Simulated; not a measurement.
HfTe3W3: competing structures

Computed with an electronic-structure code, DFT PBE, scalar-relativistic, plane waves, PAW. All cells share a 420 eV cutoff and Γ-centred k meshes spaced at most about 0.3 Å⁻¹ (about 0.25 or finer for metals, 2π included). No spin polarisation.

The zero of energy is the elements' standard structures at the same level; no fitted shifts are applied.

All energies are static (0 K, no zero-point motion). Only the structures computed here compete, so a lower one can exist. Weakly bound directions are ill-defined at this level, which has no dispersion term (P4mm, P3m1), and this can change margins and order among such cells. Spin–orbit coupling, which can matter for Hf, Te and W, is left out. The reference form of Te is held partly by dispersion forces, which this level lacks.

Invented guesses were relaxed alike, and ends that match in structure were merged. ΔE counts from the first row. Coordination counts Te atoms around Hf and W (those within 1.25 times the shortest such distance or 1.15 times the sum of covalent radii; a plus sign parts nearer from farther groups; a slash parts the counts of unlike sites). The ends were matched against large subsets of the Crystallography Open Database and the Materials Project, so a missing match doesn't prove that a structure is unreported.

```
#                         reached from  type and space group  atoms  Å³/atom  coordination  ΔE (meV/atom)  gap on mesh (eV)  in databases
1  a cell proposed by chemical analogy      P6_3/m (No. 176)     14     21.3   Hf 6+3, W 4              0              0.00      no match
2                          random cell         P4mm (No. 99)      7     26.1   Hf 5, W 3/4            121              0.00      no match
3                          random cell        P3m1 (No. 156)      7     33.7     Hf 3, W 3            188              0.00      no match
```

The lowest: Space group P6_3/m (No. 176), hexagonal, a = 8.569 Å, c = 4.693 Å. Hf has 6 Te at 3.08 Å, 3 W at 3.44 Å and 3 Te at 3.44 Å; Te has 4 W at 2.77–2.97 Å, 2 Hf at 3.08 Å, 1 Hf at 3.44 Å and 4 Te at 3.45–3.55 Å; around W lie 6 W at 2.71–2.82 Å, 4 Te at 2.77–2.97 Å and 1 Hf at 3.44 Å. Its energy over the elements is +0.21 eV/atom. It can't be a ground state, since the elements alone are lower. An observed structure of this formula, if there is one, may be missing.

```cif
data_structure
_symmetry_space_group_name_H-M 'P 1'
_symmetry_Int_Tables_number 1
_cell_length_a 8.5692
_cell_length_b 8.5692
_cell_length_c 4.6933
_cell_angle_alpha 90.000
_cell_angle_beta 90.000
_cell_angle_gamma 120.000
_cell_volume 298.46
loop_
_atom_site_label
_atom_site_type_symbol
_atom_site_fract_x
_atom_site_fract_y
_atom_site_fract_z
_atom_site_occupancy
Hf1 Hf 0.66667 0.33333 0.25000 1
Hf2 Hf 0.33333 0.66667 0.75000 1
Te1 Te 0.10698 0.42828 0.25000 1
Te2 Te 0.57172 0.67869 0.25000 1
Te3 Te 0.32131 0.89302 0.25000 1
Te4 Te 0.42828 0.32131 0.75000 1
Te5 Te 0.67869 0.10698 0.75000 1
Te6 Te 0.89302 0.57172 0.75000 1
W1 W 0.85782 0.06337 0.25000 1
W2 W 0.93663 0.79446 0.25000 1
W3 W 0.20554 0.14217 0.25000 1
W4 W 0.06337 0.20554 0.75000 1
W5 W 0.79446 0.85782 0.75000 1
W6 W 0.14217 0.93663 0.75000 1
```

The second: Space group P4mm (No. 99), tetragonal, a = 4.789 Å, c = 7.981 Å. Hf has 4 W at 2.81 Å, 4 Te at 2.86 Å, 1 Te at 3.06 Å and 4 W at 3.39 Å; around Te on a site of symmetry 4mm lie 4 W at 2.88 Å and 1 Hf at 3.06 Å; around Te on a site of symmetry 2mm lie 2 Hf at 2.86 Å, 3 W at 2.98–3.02 Å and 4 Te at 3.39 Å; W on a site of symmetry 4mm has 4 W at 2.70 Å, 4 Te at 2.98 Å and 4 Hf at 3.39 Å; 1 more site not described. Counting Te atoms around Hf and W, the first has Hf 6+3, W 4 and the second has Hf 5, W 3/4. Cells relaxed within their symmetry can be saddle points. Some candidate types were left out of the draw beforehand, so a known form may be missing.
